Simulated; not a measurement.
# BaO: stable or not

The cell was reached from a generator's guess, though it ends in a space group that the Crystallography Open Database lists for this formula.

The calculation used DFT PBE, scalar-relativistic, plane waves, PAW. Plane waves to 420 eV, an 8×8×8 mesh through Γ for the 2-atom cell and 0.02 eV Gaussian smearing; no spin polarisation.

```cif
data_structure
_symmetry_space_group_name_H-M 'Fm-3m'
_symmetry_Int_Tables_number 225
_cell_length_a 5.5735
_cell_length_b 5.5735
_cell_length_c 5.5735
_cell_angle_alpha 90.000
_cell_angle_beta 90.000
_cell_angle_gamma 90.000
_cell_volume 173.13
loop_
_atom_site_label
_atom_site_type_symbol
_atom_site_symmetry_multiplicity
_atom_site_Wyckoff_symbol
_atom_site_fract_x
_atom_site_fract_y
_atom_site_fract_z
_atom_site_occupancy
Ba1 Ba 4 b 0.50000 0.00000 0.00000 1
O1 O 4 a 0.00000 0.00000 0.00000 1
```

The zero of energy is the elements' standard structures at the same level (O₂ as a molecule); no fitted shifts are applied.

Question: These tests were run: energy against the elements; random kick, then relaxation without symmetry; phonons on a 4×4×4 q mesh; elastic tensor. What do they show?

Answer:

| test | result |
| --- | --- |
| energy against the elements | −2.519 eV/atom |
| random kick, then relaxation without symmetry | returns |
| phonons on a 4×4×4 q mesh | no imaginary mode on the mesh |
| elastic tensor | least eigenvalue 36 GPa |

It fails none of these tests. Whether a mixture of other phases lies lower isn't tested here.

The kick test ran on a coarse mesh. The run for the phonons used an 8×8×8 k mesh. The run for the elastic tensor used an 8×8×8 k mesh.

Wall time of the runs, where recorded: PBE single point (4 atoms), 7.9 s; PBE elastic-constant run (2 atoms), 23 s; PBE cell relaxation (2 runs, 2 to 4 atoms), 11 to 76 s each; PBE phonon run, 7.2 min. They ran on one thread of Intel Xeon at 2.5 GHz (Skylake/Cascade Lake). Launch command: `dft run input.yaml --threads 1 --pin off --max-ram 2560MiB --backend cpu --events-out ev --progress --plain --runs-dir out`. The times give a sense of scale, and aren't a controlled comparison. The hosts were shared, and the program was a development build.
